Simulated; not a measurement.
## Cr started on a Si site in chalcopyrite ZnSiP2, 64 atoms, charge +1

Level of theory: DFT, PBEsol, PAW, plane waves.

Command:

```sh
dft run in.yaml --threads 8 --pin off --max-ram 118750MiB --runs-dir r --events-out ev --progress --plain --backend cuda --devices 0, --max-vram 170GiB
```

The input less its lattice and atoms (starting moments on atoms near the defect: 5 μB in all):

```yaml
crystal:
  symmetry: { detect: false }
kpoints:
  mp_grid: { grid: [1, 1, 1], shift: [0.25, 0.25, 0.25] }
hamiltonian:
  xc: pbesol
total_charge: 1
magnetization:
  spin_polarized: true
scf:
  occupations: { method: fermi_dirac, width: 0.01 }
relax:
  f_tol: 0.03
  max_steps: 80
  escape_saddle: false
  adjacent_minimum: "off"
output:
  forces: true
  eigenvalues: true
  populations: true
  charged_corrections: { epsilon: 11 }
```

Start:

```xyz
64
Lattice="10.7046 -0.0001 0.0000 -0.0001 10.7046 0.0000 0.0000 0.0000 10.4452" Properties=species:S:1:pos:R:3 pbc="T T T"
Zn    0.0388   10.6988    0.0166
Zn    0.0103    5.3239    0.0101
Zn    5.3052   10.6809   10.4172
Zn    5.3577    5.3554    0.0090
Zn    0.0032    2.6855    2.6304
Zn    0.0086    8.0388    2.6261
Zn    5.4102    2.6642    2.6064
Zn    5.3479    8.0110    2.5940
Zn    2.6746    0.0235    7.8340
Zn    2.6837    5.3358    7.8384
Zn    8.0045   10.6994    7.8558
Zn    8.0008    5.3690    7.8191
Zn    2.6823    2.6879    5.2406
Zn    2.6693    7.9971    5.2319
Zn    8.0063    2.6707    5.1913
Zn    8.0264    8.0404    5.2343
Si    0.0090   10.6945    5.2113
Si   10.6737    5.3757    5.2060
Si    5.3702   10.6970    5.2150
Si    2.6995   10.6964    2.6179
Si    2.6796    5.3823    2.6023
Si    8.0467   10.6791    2.6127
Si    8.0203    5.3077    2.6086
Si    2.6782    2.6887   10.4421
Si    2.6970    8.0208    0.0078
Si    8.0175    2.6699   10.4079
Si    8.0133    8.0242    0.0118
Si    0.0157    2.6726    7.8330
Si   10.6733    8.0229    7.8106
Si    5.3314    2.6868    7.8379
Si    5.2988    8.0215    7.8530
Cr    5.3365    5.3523    5.2653
P     1.3932    1.3561    1.3078
P     1.4018    6.6986    1.3375
P     6.7343    1.3122    1.2835
P     6.7455    6.6688    1.2918
P     1.2556    1.3555    6.5360
P     1.3041    6.6712    6.5184
P     6.6062    1.3165    6.5533
P     6.6129    6.7094    6.5400
P     3.9432    4.0293    1.3001
P     3.9350    9.3927    1.2660
P     9.2967    3.9932    1.3108
P     9.2618    9.3814    1.3121
P     4.0144    1.2549    3.9151
P     4.0051    6.6222    3.8923
P     9.3779    1.2300    3.9238
P     9.3729    6.5986    3.8915
P     1.3198    4.1036    3.9458
P     1.3756    9.4556    3.9504
P     6.6732    4.1147    3.9412
P     6.7037    9.4391    3.9020
P     1.3178    3.8883    9.1481
P     1.3092    9.2751    9.1151
P     6.7065    3.9202    9.1339
P     6.6545    9.2945    9.1538
P     4.0657    4.0225    6.5448
P     4.0962    9.3483    6.5578
P     9.4530    4.0003    6.5204
P     9.4364    9.3641    6.5119
P     4.0028    1.4218    9.1362
P     4.0195    6.7753    9.1580
P     9.3500    1.3908    9.1346
P     9.3810    6.7594    9.1866
```

Steps:

```json
{"step": "start", "energy less the first (eV)": "0.000", "largest force component (eV/Å)": "0.861"}
{"step": "1", "energy less the first (eV)": "-0.407", "largest force component (eV/Å)": "0.457"}
{"step": "2", "energy less the first (eV)": "-0.469", "largest force component (eV/Å)": "0.290"}
{"step": "3", "energy less the first (eV)": "-0.522", "largest force component (eV/Å)": "0.058"}
{"step": "4", "energy less the first (eV)": "-0.525", "largest force component (eV/Å)": "0.013"}
```

A structure on the way, about -0.47 eV from the start:

```
Zn Si Cr P
1.0
    10.70463   -0.00005   -0.00001
    -0.00005   10.70463   -0.00001
    -0.00001   -0.00001   10.44518
Zn Si Cr P
16 15 1 32
Direct
  0.00013 0.00038 0.00083
  0.99945 0.50181 0.99707
  0.50175 0.99640 0.00372
  0.49978 0.50008 0.00059
  0.00081 0.25107 0.25125
  0.00049 0.75071 0.24848
  0.50237 0.24902 0.25088
  0.50221 0.75066 0.25023
  0.24976 0.99945 0.75220
  0.24581 0.50139 0.75376
  0.74977 0.99947 0.75240
  0.74682 0.50037 0.74558
  0.25061 0.25210 0.50247
  0.24775 0.75300 0.50075
  0.74700 0.24931 0.50229
  0.75259 0.74948 0.50065
  0.99973 0.00189 0.50054
  0.00110 0.50027 0.49836
  0.50029 0.99985 0.50099
  0.25025 0.00141 0.25095
  0.25046 0.50371 0.24968
  0.75093 0.00017 0.25061
  0.75407 0.50217 0.24633
  0.25091 0.24953 0.00301
  0.25062 0.74985 0.99929
  0.75209 0.25066 0.99943
  0.75017 0.75052 0.99808
  0.99944 0.25091 0.74937
  0.00076 0.75068 0.74931
  0.50015 0.24496 0.75761
  0.49951 0.74847 0.74590
  0.49029 0.48656 0.49586
  0.13117 0.12463 0.12636
  0.13126 0.62479 0.12263
  0.63380 0.12529 0.12480
  0.63190 0.62468 0.12406
  0.11835 0.12479 0.62635
  0.11776 0.62436 0.62413
  0.61659 0.12376 0.62710
  0.60246 0.61477 0.61191
  0.36875 0.37548 0.12689
  0.36727 0.87301 0.12705
  0.87078 0.37498 0.12290
  0.86696 0.87451 0.12409
  0.37525 0.11802 0.37628
  0.37660 0.61759 0.37802
  0.87393 0.11942 0.37547
  0.87581 0.61844 0.37420
  0.12658 0.38283 0.37475
  0.12303 0.88307 0.37420
  0.62866 0.38781 0.37247
  0.62542 0.88176 0.37647
  0.12445 0.36645 0.87662
  0.12419 0.86728 0.87572
  0.62458 0.36818 0.87551
  0.62270 0.86558 0.87356
  0.38155 0.37221 0.63751
  0.38063 0.87553 0.62442
  0.88184 0.37572 0.62302
  0.88170 0.87569 0.62624
  0.37432 0.12744 0.88079
  0.37528 0.63136 0.87418
  0.87570 0.13188 0.87450
  0.87223 0.63165 0.87075
```

End:

```xyz
64
Lattice="10.7046 -0.0001 0.0000 -0.0001 10.7046 0.0000 0.0000 0.0000 10.4452" Properties=species:S:1:pos:R:3 pbc="T T T"
Zn   10.6974    0.0004    0.0073
Zn   10.6937    5.3578   10.4131
Zn    5.3516   10.6894    0.0417
Zn    5.3465    5.3508    0.0065
Zn    0.0065    2.6659    2.6178
Zn    0.0003    8.0322    2.6022
Zn    5.3578    2.6711    2.6285
Zn    5.3667    8.0235    2.6265
Zn    2.6685   10.7029    7.8499
Zn    2.6593    5.3556    7.8515
Zn    8.0280   10.6973    7.8524
Zn    8.0242    5.3469    7.8152
Zn    2.6739    2.6918    5.2315
Zn    2.6662    8.0559    5.2336
Zn    8.0012    2.6593    5.2407
Zn    8.0588    8.0150    5.2215
Si   10.7019    0.0105    5.2278
Si    0.0110    5.3483    5.2092
Si    5.3517   10.7017    5.2313
Si    2.6800    0.0079    2.6179
Si    2.6535    5.3640    2.5896
Si    8.0276   10.7025    2.6178
Si    8.0641    5.3574    2.5784
Si    2.6834    2.6724    0.0171
Si    2.6754    8.0242   10.4381
Si    8.0423    2.6823   10.4373
Si    8.0255    8.0345   10.4398
Si   10.6991    2.6829    7.8259
Si    0.0124    8.0294    7.8289
Si    5.3522    2.6422    7.8768
Si    5.3474    8.0444    7.8325
Cr    5.3029    5.3038    5.1974
P     1.4105    1.3286    1.3077
P     1.3915    6.6857    1.2746
P     6.7735    1.3487    1.3124
P     6.7627    6.6808    1.3033
P     1.2625    1.3377    6.5360
P     1.2672    6.6790    6.5172
P     6.6042    1.3236    6.5415
P     6.5148    6.6375    6.4760
P     3.9403    4.0131    1.3169
P     3.9328    9.3421    1.3260
P     9.3171    4.0030    1.2872
P     9.2800    9.3636    1.3045
P     4.0127    1.2602    3.9296
P     3.9975    6.5844    3.9338
P     9.3544    1.2663    3.9196
P     9.3714    6.6071    3.9112
P     1.3401    4.0842    3.9102
P     1.3241    9.4459    3.9108
P     6.7038    4.1517    3.9145
P     6.6907    9.4323    3.9358
P     1.3363    3.9282    9.1398
P     1.3283    9.2873    9.1447
P     6.6806    3.9398    9.1394
P     6.6739    9.2912    9.1511
P     4.1282    4.0067    6.5776
P     4.0795    9.3729    6.5305
P     9.4372    4.0160    6.5095
P     9.4397    9.3625    6.5410
P     4.0082    1.3821    9.1756
P     4.0170    6.7604    9.1345
P     9.3691    1.4123    9.1342
P     9.3442    6.7701    9.1117
```

The calculation finished and met its thresholds.

Time: 9.4 s of wall time on one NVIDIA GB200 with 8 processor threads, on a host shared with other runs; peak host memory 2 GiB.

Task: How much energy did the relaxation gain, and which atom moved most?

Result: 0.52 eV in 4 steps, from a start with small random displacements; atom 40 (P) moved 0.14 Å, the median atom 0.04 Å (drift of the whole cell removed).

The moment started at 5 μB and ended at 1.0 μB; no other spin state is shown. The one k point has no symmetry partners, which can distort the end along one axis.
